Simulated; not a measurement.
Trial structure types under relaxation

These are results of an electronic-structure code, DFT r2SCAN, scalar-relativistic, plane waves, PAW, not measurements. Settings: cutoff 500 eV, Γ-centred meshes no coarser than 0.19 Å⁻¹ for metals and 0.3 Å⁻¹ for insulators (2π included), Gaussian smearing.

Each formula is placed on the named type at a guessed volume, then cell and atoms relax at zero pressure without lowering the symmetry. Keeping the type says nothing about stability against other structures or lower symmetry. Neighbours of unlike kind are counted within 25 % of the shortest distance of their pair. The atoms listed around a site end at a clear gap in distance instead, so their number can differ.

Spin–orbit coupling is left out.

Run without spin polarisation, though moments may exist and would change the cell: V2I.

Question: Does NaCd keep the nickel arsenide type (P6_3/mmc, No. 194), with Na for Ni, Cd for As?

Answer: Only loosely: the neighbours of unlike kind stay the same, but the proportions of the cell change a good deal: a = 3.325 Å, c = 10.760 Å. Na is coordinated by 6 Cd at 3.30 Å and 6 Na at 3.32 Å; around Cd lie 6 Na at 3.30 Å and 6 Cd at 3.32 Å.

Question: V2I on the AlB2 type (P6/mmm, No. 191), with I for Al, V for B: does the type hold?

Answer: Only loosely: the neighbours of unlike kind stay the same, but the proportions of the cell change a good deal: a = 4.236 Å, c = 3.376 Å. V is coordinated by 3 V at 2.45 Å; I has 12 V at 2.97 Å and 2 I at 3.38 Å.

Question: SrTaN2 on the MAX phase (211) type (P6_3/mmc, No. 194), with Sr for Al, Ta for C, N for Cr: does the type hold?

Answer: Yes: a = 3.209 Å, c = 11.761 Å. Around Sr lie 6 N at 2.58 Å; Ta is coordinated by 6 N at 2.18 Å; N has 3 Ta at 2.18 Å (next Sr at 2.58 Å).

Cost: 3 runs of about 9.6 core-minutes in all, on Arm Neoverse N1, Intel Xeon 6975P-C (Granite Rapids), Intel Xeon Processor @ 2.70GHz (shared hosts).